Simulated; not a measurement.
# ZrO (Cmmm): a series of runs

One crystal, ZrO, is run at these levels: r2SCAN50, HF; tasks: single point.

All numbers are computed with an electronic-structure code; they aren't measurements. Logs are shortened: lines on timing, memory, paths and dates and some standing lists are left out, and cuts for length are marked.

**1. The structure**

The structure is orthorhombic, space group Cmmm (No. 65). Conventional cell: a = 3.653 Å, b = 5.838 Å, c = 2.620 Å, α = 90.00°, β = 90.00°, γ = 90.00°. Zr (site symmetry mmm) has 2 O at 1.83 Å as nearest neighbours. O (site symmetry mmm) has 2 Zr at 1.83 Å as nearest neighbours.

The cell was built by a generator and needn't be a form met in nature.

**2. Single point, r2SCAN50**

Contents of input:

```
crystal:
  lattice:
    - [1.82663986, -2.91884927, 0.0]
    - [1.82663986, 2.91884927, 0.0]
    - [0.0, 0.0, 2.61993837]
  atoms:
    - { symbol: Zr, position: [0.0, 0.0, 0.0] }
    - { symbol: O, position: [0.5, 0.5, 0.0] }
hamiltonian:
  xc: r2scan50
  pseudopotentials: { kind: paw }
kpoints:
  mp_grid: { grid: [5, 5, 5] }
scf:
  occupations: { method: fermi_dirac, width: 0.05 }
output:
  forces: true
  stress: true
  eigenvalues: true
```

Potentials or basis: built-in PAW.

Standard output:

```text
Warning: output.stress: scf.convergence.dr2_threshold = 1e-7 eV (the SCF's general default) is looser than the 2e-10 eV advised for a printed stress (1e-10 eV for each atom of the cell: 2). What an SCF threshold leaves in a stress goes as its square root, and in the free energy as the threshold itself, and one threshold admits the most on a small cell: of the crystals measured, under no hybrid functional and no lock of the moments, on runs that ended without the residual-converged pass, on stresses that held no estimate of that error, the worst erred by over 100 MPa in a component at 1e-7 eV an atom and by under 5 at 1e-10. Set scf.convergence.dr2_threshold to 2e-10 eV or tighter. The threshold is an SCF's pass mark: one that does not reach it within its budget of iterations ends unconverged, or closes short of it on a stop that the run arms, and scf.convergence.dr2_threshold's page says what that costs each kind of run
Warning: output.stress: scf.exx.energy_threshold = 1e-6 eV is looser than the 2e-8 eV advised for a stress under a hybrid functional (1e-8 eV for each atom of the cell: 2). Every SCF of the exchange loop can meet its threshold on dr2 while the loop round them stops early: no threshold on dr2 bounds what that leaves in the stress. Set scf.exx.energy_threshold to 2e-8 eV or tighter. The threshold is the loop's pass mark: a loop that does not reach it within its budget of cycles ends unconverged, and scf.exx.energy_threshold's page has the law
GPUs: using 1 of 1 available (devices: 1).
Engine: dft, x86_64-unknown-linux-gnu
Pseudopotentials: kind: paw
Pseudopotential: Zr, paw, valence charge 12, recommended cutoff 500 eV (meta_gga), Zr.paw
Pseudopotential: O, paw, valence charge 6, recommended cutoff 500 eV (meta_gga), O.paw
Functional definition: r2SCAN50
  parameter a = 0.5
  parameter k0 = 0.174
  parameter k1 = 0.065
  parameter a1 = 4.9479
  exchange = (1 - a)*r2scan_x(k0 = k0, k1 = k1, a1 = a1) + a*exact_x
  correlation = r2scan_c
device memory: the entry about to start is reckoned to put 0.5 GiB on a device that reports 48.1 GiB free (of which the cap on the GPU budget leaves the run 18.0 GiB)
GPU FFT provider: cuFFT
GPU libraries: cuBLAS 13.8.2, cuFFT 12.4.0, cuSOLVER 12.3.4
Crystal: 2 atoms, lattice volume = 27.937 Å³
Basis set: ecut = 500 eV, 717 PW (Γ), exchange–correlation on 108×108×80 points (64 copies of the dense FFT grid, shifted against one another)
Bands: 13, of which v1, the nominal top of the filled ones, is band 9 counted from 1 (8 counted from 0)
Symmetry: 8 space group operations
Space group: Cmmm (ITA 65), of the structure as read, at distance tolerance 3.0e-5 Å
k-points: 27 of 125
Non-local potential: Zr, projectors of the file, l = 0: 3, l = 1: 2, l = 2: 2, l = 3: 2
Non-local potential: O, projectors of the file, l = 0: 2, l = 1: 2, l = 2: 1
PAW form: soft (Blöchl's): semilocal exchange-correlation on the pseudo side does not see the compensation charge
PAW frozen core: Zr, regenerated for the run's functional, and the local potential with it (the file was generated under x = pbe(κ = 0.804, μ = 0.2195149727645171), c = pbe(β = 0.06672455060314922))
PAW frozen core: O, regenerated for the run's functional, and the local potential with it (the file was generated under x = pbe(κ = 0.804, μ = 0.2195149727645171), c = pbe(β = 0.06672455060314922))
PAW one-centre angular grid: Zr, 590 points (default); XC on 160 Gauss nodes
PAW one-centre angular grid: O, 302 points (default); XC on 160 Gauss nodes
Initial density: superposition of atomic densities (neutral atoms: chi_scale 0, normalization atom), corrected by the library's trained network
Initial wavefunctions: pseudopotential atomic-orbital guess
GPU buffer pool allocated for 14580 grid points (all kernels)
GPU transforms: local potential: pruned to the plane-wave sphere, on 25×25×20; band sums: pruned to the plane-wave sphere, on 27×27×20
Functional: x = r2scan, c = r2scan; τ floored in thin density (d = 2e-4 eV/Å³), warm-up for x = 0.5 r2scan + 0.5 exact, c = r2scan; τ floored in thin density (d = 2e-4 eV/Å³)
SCF iter   1: F=—  HF=-4762.444015 eV  |F-HF|=—  |Δ(HF+E_count)|=         —  Δρ=2.63e-2  dr2=2.08e-1  dr2_τ=2.04e-1  ethr=1.77e-3  ⟨swp⟩=5.8  Hψ=1542  notcnv=0
preconditioner: auto → none  [metal: Δε(μ)=0.123 eV  Ē_g=11.046 eV  σ=0.050 eV  W_gap=0.50  n_scr=8 (ndim 8)  ℏωp=21.9 eV  f_vac=0.000  D(μ)=1.07/eV (n_scr^D=8)  sad-step TF]
SCF iter   2: F=—  HF=-4762.486240 eV  |F-HF|=—  |Δ(HF+E_count)|=   4.22e-2  Δρ=1.34e-2  dr2=4.41e-2  dr2_τ=3.00e-3  ethr=1.16e-3  ⟨swp⟩=3.0  Hψ=750  notcnv=0
iter 3 solved again at ethr=7.95e-6 eV; its pass at ethr=2.45e-4 eV (dr2=1.43e-3 eV) is discarded
SCF iter   3: F=—  HF=-4762.490680 eV  |F-HF|=—  |Δ(HF+E_count)|=   4.44e-3  Δρ=3.11e-3  dr2=1.46e-3  dr2_τ=4.45e-4  ethr=7.95e-6  ⟨swp⟩=3.1  Hψ=1568  notcnv=0
SCF iter   4: F=—  HF=-4762.491571 eV  |F-HF|=—  |Δ(HF+E_count)|=   8.91e-4  Δρ=1.32e-3  dr2=3.65e-4  dr2_τ=3.40e-5  ethr=7.95e-6  ⟨swp⟩=3.0  Hψ=731  notcnv=0
SCF iter   5: F=—  HF=-4762.491698 eV  |F-HF|=—  |Δ(HF+E_count)|=   1.26e-4  Δρ=4.55e-4  dr2=4.26e-5  dr2_τ=5.45e-6  ethr=2.03e-6  ⟨swp⟩=3.0  Hψ=685  notcnv=0
SCF iter   6: F=—  HF=-4762.491702 eV  |F-HF|=—  |Δ(HF+E_count)|=   4.35e-6  Δρ=1.31e-4  dr2=5.05e-6  dr2_τ=4.40e-7  ethr=2.37e-7  ⟨swp⟩=3.3  Hψ=770  notcnv=0
SCF iter   7: F=—  HF=-4762.491702 eV  |F-HF|=—  |Δ(HF+E_count)|=   2.52e-7  Δρ=2.33e-5  dr2=1.24e-7  dr2_τ=9.61e-9  ethr=2.81e-8  ⟨swp⟩=3.1  Hψ=677  notcnv=0
[... 137 lines left out ...]
SCF iter   6: F=—  HF=-4760.106593 eV  |F-HF|=—  |Δ(HF+E_count)|=   6.81e-4  Δρ=4.61e-4  dr2=1.71e-4  dr2_τ=2.14e-6  ethr=3.13e-10  ⟨swp⟩=5.4  Hψ=1643  notcnv=0
SCF iter   7: F=—  HF=-4760.106569 eV  |F-HF|=—  |Δ(HF+E_count)|=   2.42e-5  Δρ=1.11e-4  dr2=9.27e-5  dr2_τ=6.84e-7  ethr=3.13e-10  ⟨swp⟩=5.0  Hψ=1510  notcnv=0
SCF iter   8: F=—  HF=-4760.106568 eV  |F-HF|=—  |Δ(HF+E_count)|=   6.63e-7  Δρ=2.17e-5  dr2=9.07e-5  dr2_τ=1.65e-8  ethr=3.13e-10  ⟨swp⟩=4.1  Hψ=1018  notcnv=0
SCF iter   9: F=—  HF=-4760.106918 eV  |F-HF|=—  |Δ(HF+E_count)|=   3.50e-4  Δρ=6.40e-4  dr2=1.26e-4  dr2_τ=2.93e-6  ethr=3.13e-10  ⟨swp⟩=5.7  Hψ=1576  notcnv=0
SCF iter  10: F=—  HF=-4760.106878 eV  |F-HF|=—  |Δ(HF+E_count)|=   4.00e-5  Δρ=3.53e-4  dr2=3.38e-5  dr2_τ=7.23e-7  ethr=3.13e-10  ⟨swp⟩=5.0  Hψ=1388  notcnv=0
SCF iter  11: F=—  HF=-4760.106867 eV  |F-HF|=—  |Δ(HF+E_count)|=   1.19e-5  Δρ=1.21e-5  dr2=2.68e-6  dr2_τ=5.26e-9  ethr=3.13e-10  ⟨swp⟩=4.9  Hψ=1351  notcnv=0
SCF iter  12: F=—  HF=-4760.106867 eV  |F-HF|=—  |Δ(HF+E_count)|=   1.05e-8  Δρ=9.51e-7  dr2=2.62e-6  dr2_τ=3.25e-11  ethr=1.69e-10  ⟨swp⟩=3.0  Hψ=664  notcnv=0
Mixer restart at iter 12: flushing history
SCF iter  13: F=-4760.106870 eV  HF=-4760.106871 eV  |F-HF|=5.96e-7  |Δ(HF+E_count)|=   4.08e-6  Δρ=5.38e-5  dr2=1.24e-6  dr2_τ=2.96e-8  ethr=1.00e-12  ⟨swp⟩=6.1  Hψ=1513  notcnv=0
SCF 9 stopped early in 13 iterations: F = -4760.106870 eV  dr2 = 1.24e-6
hybrid outer 1: dexx = +2.245e-3 eV, tail = 3.51e-6 eV
GPU FFT provider: cuFFT
GPU libraries: cuBLAS 13.8.2, cuFFT 12.4.0, cuSOLVER 12.3.4
GPU buffer pool allocated for 14580 grid points (all kernels)
GPU transforms: local potential: pruned to the plane-wave sphere, on 25×25×20; band sums: pruned to the plane-wave sphere, on 27×27×20
Exchange kernel: α = 0.5000, full range, Wigner–Seitz truncation, v(0) = 7886.2723 eV·Å³, q-mesh 5×5×5, nearest image of the exchange supercell L = 13.10 Å, pair-density grid 18×18×15, without the augmentation charges, whose exchange is taken in its separable form by FFT convolution over the k-point mesh (sized by the pseudopotential files, 24×24×20 at the most), smooth part of the exact exchange by density-matrix convolution in up to 1.68 GiB of GPU memory as planned if the GPU has room (build and FFT work areas not counted)
Frozen-core exchange: fock
SCF iter   1: F=—  HF=-4760.106862 eV  |F-HF|=—  |Δ(HF+E_count)|=         —  Δρ=3.06e-5  dr2=2.08e-7  dr2_τ=3.20e-8  ethr=9.76e-8  ⟨swp⟩=3.6  Hψ=797  notcnv=0
preconditioner: auto → none  [insulator: Δε(μ)=0.940 eV  Ē_g=12.425 eV  σ=0.050 eV  W_gap=0.50  n_scr=8 (ndim 8)  ℏωp=19.9 eV  f_vac=0.000  D(μ)=0.64/eV (n_scr^D=4)]
SCF iter   2: F=—  HF=-4760.106862 eV  |F-HF|=—  |Δ(HF+E_count)|=   1.88e-7  Δρ=1.66e-5  dr2=4.51e-8  dr2_τ=3.30e-9  ethr=7.98e-10  ⟨swp⟩=3.8  Hψ=814  notcnv=0
SCF iter   3: F=—  HF=-4760.106862 eV  |F-HF|=—  |Δ(HF+E_count)|=   3.49e-8  Δρ=8.06e-6  dr2=1.51e-8  dr2_τ=1.72e-9  ethr=1.86e-10  ⟨swp⟩=3.9  Hψ=786  notcnv=0
SCF iter   4: F=-4760.106862 eV  HF=-4760.106862 eV  |F-HF|=6.96e-9  |Δ(HF+E_count)|=   2.63e-9  Δρ=5.73e-6  dr2=8.07e-9  dr2_τ=1.34e-9  ethr=7.64e-11  ⟨swp⟩=3.9  Hψ=788  notcnv=0
SCF 10 converged in 4 iterations: F = -4760.106862 eV  dr2 = 8.07e-9
  Residual-converged pass: ⟨swp⟩=3.0  Hψ=664  notcnv=0  max |occ|·‖R‖ = 2.3e-6 eV (tolerance 2.4e-6 eV)  dr2=8.16e-9  dr2_τ=1.37e-9  dr2_onsite=3.96e-10  max |Δocc| = 3.2e-14
hybrid outer 2: dexx = +3.996e-7 eV, tail = 2.14e-8 eV, Δε = 1.77e-3 eV (about 2.52e-4 eV left of the loop's levels)
hybrid SCF converged: 2 outer / 17 inner (+0 warm-up), last move |dexx| = 4.00e-7 eV, tail = 2.14e-8 eV
Stability not checked: this state was not tested for a lower state beside it, because the functional holds exact exchange (a hybrid, or Hartree-Fock), whose exchange loop this test does not read (fock_operator; see scf.lower_state_search)
Free energy (F): -4760.106862 eV
Frozen-core exchange: fock
Harris-Foulkes:  -4760.106862 eV  (|F-HF|=6.96e-9)
Internal energy: -4760.102389 eV  (E = F + TS)
E sigma→0 (E₀):  -4760.104625 eV
Entropy (-TS):   -0.004474 eV (-2.237 meV/atom)
Fermi energy:    14.513080 eV
--- Per-component energies (eV) ---
  E_band       = -163.846002
  E_kinetic    = 526.930159
  E_local      = -1006.326325  (includes V_loc(G=0)·N_el)
  E_nonlocal   = 124.645895
  E_hartree    = 342.212675
  E_xc         = -127.424612
  E_vxc        = -167.443752  (∫ρ·V_xc dr)
  E_exx        = -118.367813  (= α·E_x^exact, valence–valence)
  E_paw        = -3116.618499  (= ΣΔE_a)
  E_vpaw       = -95.620474  (= ΣTr[D̂ρ^β])
  E_aug_tail   = 0.001004  (compensation charges beyond the density's cutoff)
  E_vtau       = 6.278245  (kinetic-family band-sum trace: ∫τ·v_τ [+ j·A + Jᵃ·Aᵃ] dr)
  E_ewald      = -1384.298883
  E_core_change = -0.855987  (= ΣΔE_core)
  E_smearing   = -0.004474  (= −TS)
  E_closure    = -0.000001  (closes the sum)
  Σ components = -4760.106862   (vs F -4760.106862, Δ=0.00e0)
--- Forces (eV/Å), atoms counted from 1 ---
  atom   1  Zr     0.00000000     0.00000000     0.00000000
  atom   2  O      0.00000000    -0.00000000     0.00000000
  max |Σ_I F_I| component: 6.31e-30 eV/Å
--- Stress (GPa, compression-positive) ---
      128.405455       0.000000      -0.000000
        0.000000      -1.896931       0.000000
       -0.000000       0.000000      51.406454
  P = ⅓ Tr σ = 59.3050 GPa (593.050 kbar)
--- Band table (eV; the first three rows and the last of 27) ---
  k-point 0: bands = ["-43.5262", "-19.5007", "-18.2560", "-16.8431", "-12.7911", "6.5107", "8.3655", "8.5736", "8.8159", "12.5849", "14.2717", "22.1100", "22.2049"]
  k-point 1: bands = ["-43.3609", "-19.3801", "-18.1119", "-18.0906", "-12.5477", "6.6987", "6.7367", "8.9040", "11.3976", "15.8074", "15.8671", "18.5775", "19.1052"]
  k-point 2: bands = ["-43.0826", "-19.8025", "-19.1787", "-17.8654", "-12.1243", "4.8902", "7.1470", "9.0694", "13.7101", "15.7654", "16.2222", "17.0810", "20.2541"]
  k-point 26: bands = ["-43.0366", "-19.6877", "-19.2901", "-18.2699", "-12.1160", "5.2375", "6.2211", "9.0244", "9.6570", "13.8973", "20.2486", "21.7525", "23.5892"]
```

Wall time 26 s (1 × NVIDIA H100 80GB HBM3 with 2 threads of AMD EPYC 7R13 (Zen 3), shared host); peak memory 2 GiB.

What came out:

- Free energy: -4760.1069 eV
- Pressure: 59.3 GPa
- Band gap on the k mesh: none (metal or under the smearing width)

Levels at points of the mesh, in eV from the Fermi level:
```
           k point  band 7  band 8  band 9  band 10  band 11  band 12
(0.00, 0.00, 0.00)   -6.15   -5.94   -5.70    -1.93    -0.24     7.60
```

Caveat: the k mesh is coarse (spacing up to 0.48 Å⁻¹), so the values aren't converged, least of all with exact exchange; the pressure on the cell as given is tens of GPa; the PAW data sets come from PBE, with cores solved anew for the run's functional, which leaves a small shift of forces and pressure; the thresholds are loose for stress.

**3. Single point, HF**

Edit input of step 2 so:

```diff
@@ -9,3 +9,3 @@
 hamiltonian:
-  xc: r2scan50
+  xc: hf
   pseudopotentials: { kind: paw }
```

Potentials or basis: built-in PAW.

Wall time 11 s (1 × NVIDIA H100 80GB HBM3 with 2 threads of AMD EPYC 7R13 (Zen 3), shared host); peak memory 1.8 GiB.

Results (log left out):

- Free energy: -4694.0369 eV
- Pressure: 69.5 GPa
- Band gap on the k mesh: none (metal or under the smearing width)

Stress tensor (GPa, compression positive):
```
143.52   0.00   0.00
  0.00   7.01   0.00
  0.00   0.00  57.98
```

Levels at points of the mesh, in eV from the Fermi level:
| k point | band 7 | band 8 | band 9 | band 10 | band 11 | band 12 |
| --- | --- | --- | --- | --- | --- | --- |
| (0.00, 0.00, 0.00) | -9.91 | -9.74 | -8.82 | -2.67 | 2.09 | 8.93 |

Caveat: the k mesh is coarse (spacing up to 0.48 Å⁻¹), so the values aren't converged, least of all with exact exchange; the cell as given lies far from equilibrium; so large a pressure means that the cell lies far from this level's equilibrium, or that cutoff or potentials fall short; the PAW data sets come from PBE, with cores solved anew for the run's functional, which leaves a small shift of forces and pressure; the thresholds are loose for stress.
